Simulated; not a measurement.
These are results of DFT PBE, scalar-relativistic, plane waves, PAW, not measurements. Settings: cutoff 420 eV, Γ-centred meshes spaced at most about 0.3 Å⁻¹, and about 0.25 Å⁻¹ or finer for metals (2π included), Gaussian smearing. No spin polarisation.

All energies are static (0 K, no zero-point motion).

Compare these two cells of Hf3SnSe8, each relaxed at this level.

A.

```
Hf Sn Se
1.0
     3.79729    0.00000    0.00000
    -1.89864    3.28855    0.00000
     0.00000    0.00000   28.19703
Hf Sn Se
3 1 8
Direct
  0.00000 0.00000 0.75104
  0.00000 0.00000 0.00000
  0.00000 0.00000 0.24896
  0.00000 0.00000 0.50000
  0.33333 0.66667 0.80654
  0.33333 0.66667 0.05551
  0.33333 0.66667 0.30448
  0.33333 0.66667 0.55739
  0.66667 0.33333 0.94449
  0.66667 0.33333 0.19346
  0.66667 0.33333 0.44261
  0.66667 0.33333 0.69552
```

B.

```
Hf Sn Se
1.0
     6.58640    0.00000    0.00000
     0.00000    7.62810    0.00000
    -0.00318    0.00000    7.15327
Hf Sn Se
3 1 8
Direct
  0.00000 0.24692 0.00000
  0.00000 0.75308 0.00000
  0.50000 0.00000 0.00000
  0.50000 0.50000 0.00000
  0.83247 0.00000 0.22049
  0.32993 0.24413 0.22199
  0.84031 0.50000 0.22035
  0.32993 0.75587 0.22199
  0.67007 0.24413 0.77801
  0.15969 0.50000 0.77965
  0.67007 0.75587 0.77801
  0.16753 0.00000 0.77951
```

Problem. Which placement of the atoms is lower in energy, and by how much?

Solution. A is lower, by 36 meV/atom. The two share one framework of sites and differ in which element sits where. A has Hf and Sn ordered on cadmium iodide sites, space group P-3m1 (No. 164), 29.3 Å³/atom and a gap of 0.44 eV on its mesh; B has Hf and Sn ordered on cadmium iodide sites, space group P2/m (No. 10), 29.9 Å³/atom and no gap. Counting Se atoms around Hf and Sn (those within 1.25 times the shortest such distance or 1.15 times the sum of covalent radii, 1.27 where that leaves under three), A and B both have Hf 6, Sn 6. In A, Hf on a site of symmetry 3m is surrounded by 6 Se at 2.69 Å; Sn is surrounded by 6 Se at 2.72 Å; Se on its first site has 3 Hf at 2.69 Å; 4 more sites not described. In B, around Hf on a site of symmetry 2 lie 6 Se at 2.69–2.71 Å; around Sn lie 6 Se at 2.74–2.75 Å; Se on a site of symmetry m has 3 Hf at 2.69–2.70 Å; 3 more sites not described. Both come from invented guesses. Shaken at random and relaxed again, A came back.

Weakly bound directions are ill-defined at this level, which has no dispersion term (P-3m1, P2/m), and this can change margins and order among such cells. These runs have no spin–orbit coupling, which can matter for Hf. Kohn–Sham gaps at this level usually fall short of measured ones. The zero gap of P2/m may come from the functional, which often closes small gaps. Cells without such a test can be saddle points.
